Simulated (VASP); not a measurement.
**VASP 6.6.1 run: BaF$_{2}$**

INCAR

```
SIGMA = 0.02
LCHARG = .FALSE.
PREC = Accurate
EDIFF = 1E-7
ISIF = 2
ISMEAR = -1
MAGMOM = 3 3 -3
GGA = PE
IBRION = -1
LASPH = .TRUE.
ISPIN = 2
NELM = 60
ENCUT = 520
LWAVE = .FALSE.
NBANDS = 19
NSW = 0
LREAL = .FALSE.
```

KPOINTS

```
KPOINTS created by Atomic Simulation Environment
0
Gamma
2 2 2
0 0 0
```

POSCAR

```
Ba F
 1.0000000000000000
     0.0000000000000000    3.1126495906999998    3.0829897901000001
     3.1126495906999998    0.0000000000000000    3.0829897901000001
     3.1126495906999998    3.1126495906999998    0.0000000000000000
 Ba  F
   1   2
Cartesian
  0.0000000000000000  0.0000000000000000  0.0000000000000000
  1.5563247953499999  1.5563247953499999  1.5414948950500000
  4.6689743860499995  4.6689743860499995  4.6244846851499997
```

The recommended PBE PAW datasets give the neutral cell 24 valence electrons.

Command

```
mpirun -np 1 vasp_std
```

OSZICAR

```
N       E                     dE             d eps       ncg     rms          rms(c)
DAV:   1     0.159700836622E+03    0.15970E+03   -0.12509E+04   304   0.115E+03
DAV:   2    -0.315998562450E+01   -0.16286E+03   -0.15461E+03   380   0.267E+02
DAV:   3    -0.105790933570E+02   -0.74191E+01   -0.73951E+01   410   0.582E+01
DAV:   4    -0.106571012116E+02   -0.78008E-01   -0.77950E-01   351   0.558E+00
DAV:   5    -0.106584878919E+02   -0.13867E-02   -0.13866E-02   412   0.580E-01    0.312E+01
DAV:   6    -0.164733471212E+02   -0.58149E+01   -0.11591E+01   316   0.279E+01    0.779E+00
DAV:   7    -0.170110488883E+02   -0.53770E+00   -0.16624E+00   323   0.849E+00    0.258E+00
DAV:   8    -0.170240514412E+02   -0.13003E-01   -0.66111E-02   321   0.223E+00    0.142E+00
DAV:   9    -0.170450791960E+02   -0.21028E-01   -0.22877E-02   319   0.148E+00    0.698E-01
DAV:  10    -0.170518395049E+02   -0.67603E-02   -0.41529E-03   330   0.521E-01    0.149E-01
DAV:  11    -0.170538809825E+02   -0.20415E-02   -0.93896E-04   319   0.221E-01    0.859E-02
DAV:  12    -0.170547882656E+02   -0.90728E-03   -0.74074E-04   322   0.170E-01    0.254E-02
DAV:  13    -0.170548147103E+02   -0.26445E-04   -0.35916E-05   374   0.439E-02    0.906E-03
DAV:  14    -0.170548216275E+02   -0.69172E-05   -0.61850E-06   363   0.168E-02    0.450E-03
DAV:  15    -0.170548232903E+02   -0.16628E-05   -0.35300E-06   343   0.126E-02    0.157E-03
DAV:  16    -0.170548231153E+02    0.17495E-06   -0.37909E-07   340   0.428E-03    0.456E-04
DAV:  17    -0.170548232095E+02   -0.94165E-07   -0.36426E-08   305   0.155E-03
   1 F= -.17054823E+02 E0= -.17054823E+02  d E =-.291810E-12  mag=    -0.0000
```

It converged. Results: pressure 2.7 GPa; magnetic moment of the cell 0.00 μB.

These settings aren't sound, so the numbers aren't properties of the crystal.

On sound settings PBE gives a gap of 6.74 eV on its mesh and a pressure of 2.2 GPa for the intended cell.

The run took about 16 s on one core of a shared host (Intel Xeon Platinum 8488C) and held 0.22 GiB at most.
